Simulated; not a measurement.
# (110) slab of zincblende MgSe, 18.9 Å thick as cut, bare faces

Computed with DFT, PBEsol, PAW, plane waves.

Command:

```sh
dft run in.yaml --threads 8 --pin off --max-ram 118750MiB --runs-dir r --events-out ev --progress --plain --backend cuda --devices 0,
```

The input less its lattice and atoms:

```yaml
kpoints:
  mp_grid: { grid: [6, 4, 1] }
hamiltonian:
  xc: pbesol
scf:
  occupations: { method: fermi_dirac, width: 0.01 }
relax:
  f_tol: 0.03
  max_steps: 80
  escape_saddle: false
  adjacent_minimum: "off"
output:
  forces: true
  eigenvalues: true
  populations: true
```

Start:

```xyz
20
Lattice="2.9685 -2.9685 0.0000 0.0000 0.0000 5.9369 -22.5505 -22.5505 0.0000" Properties=species:S:1:pos:R:3 pbc="T T T"
Mg  -16.4561  -16.4786    0.0042
Mg  -10.5403  -10.5416    5.8950
Mg   -1.6567   -7.5461    5.9336
Mg  -13.4933  -13.5079    5.9338
Mg   -4.5751  -10.5042    5.9269
Mg  -13.5046  -16.4687    2.9325
Mg   -7.5386  -10.5489    2.9669
Mg  -16.4418  -19.4140    2.9545
Mg  -10.5637  -13.5139    2.9554
Mg   -4.6015   -7.5542    2.9767
Se  -12.0159  -17.9398    1.4726
Se   -6.0601  -11.9809    1.5149
Se  -17.9305  -17.9389    1.5263
Se  -12.0055  -12.0079    1.5007
Se   -6.0876   -6.0953    1.4878
Se  -12.0253  -14.9697    4.4770
Se   -6.0798   -9.0357    4.4486
Se  -14.9800  -17.9699    4.4706
Se   -9.0359  -12.0142    4.4685
Se   -3.1324   -6.0643    4.4656
```

Steps:

```csv
step,energy less the first (eV),largest force component (eV/Å)
start,0.000,0.731
1,-0.450,0.315
2,-0.629,0.126
3,-0.665,0.052
4,-0.667,0.020
```

A structure on the way, about -0.63 eV from the start:

```xyz
20
Lattice="2.9685 -2.9685 0.0000 0.0000 0.0000 5.9369 -22.5505 -22.5505 0.0000" Properties=species:S:1:pos:R:3 pbc="T T T"
Mg  -16.5134  -16.5262    0.1005
Mg  -10.5212  -10.5234    0.0076
Mg   -1.8621   -7.7688    5.6977
Mg  -10.5333  -16.4682    0.0160
Mg   -4.5859  -10.5146    0.0320
Mg  -13.5084  -16.4732    3.0002
Mg   -7.5525  -10.5287    2.9840
Mg  -16.2345  -19.2116    2.7304
Mg  -10.5385  -13.5017    2.9774
Mg   -4.5421   -7.4980    3.0682
Se  -12.0219  -17.9560    1.5106
Se   -9.0368   -9.0436    1.4998
Se  -18.0484  -18.0571    1.4562
Se   -9.0445  -14.9766    1.4892
Se   -3.1152   -9.0383    1.5674
Se  -12.0187  -14.9849    4.4696
Se   -6.0703   -9.0315    4.4772
Se  -14.9744  -17.9545    4.5380
Se   -9.0457  -12.0164    4.4559
Se   -3.0200   -5.9583    4.4231
```

End:

```xyz
20
Lattice="2.9685 -2.9685 0.0000 0.0000 0.0000 5.9369 -22.5505 -22.5505 0.0000" Properties=species:S:1:pos:R:3 pbc="T T T"
Mg  -16.5372  -16.5399    0.0550
Mg   -7.5759  -13.5092    0.0535
Mg   -1.9435   -7.8697    5.5934
Mg  -13.5160  -13.5165    0.0609
Mg   -4.6235  -10.5525    0.0522
Mg  -13.4678  -16.4377    3.0205
Mg   -7.5437  -10.5064    3.0289
Mg  -16.1483  -19.1206    2.6256
Mg  -10.5160  -13.4828    3.0232
Mg   -4.5227   -7.4809    3.0235
Se  -15.0105  -15.0119    1.5229
Se   -6.0949  -12.0258    1.5436
Se  -18.0552  -18.0589    1.4144
Se   -9.0567  -14.9922    1.5393
Se   -3.1366   -9.0638    1.5409
Se  -11.9964  -14.9652    4.5128
Se   -6.0494   -9.0099    4.4909
Se  -14.9552  -17.9264    4.5098
Se   -9.0339  -11.9988    4.5072
Se   -3.0046   -5.9624    4.3828
```

The calculation finished and met its thresholds.

Time: 12 s of wall time on one NVIDIA GB300 with 8 processor threads, on a host shared with other runs; peak host memory 2.2 GiB.

Q: How much energy did the relaxation gain, and which atom moved most?

A: 0.67 eV in 4 steps, from a start with small random displacements; atom 3 (Mg) moved 0.55 Å, the median atom 0.08 Å (drift of the whole cell removed).
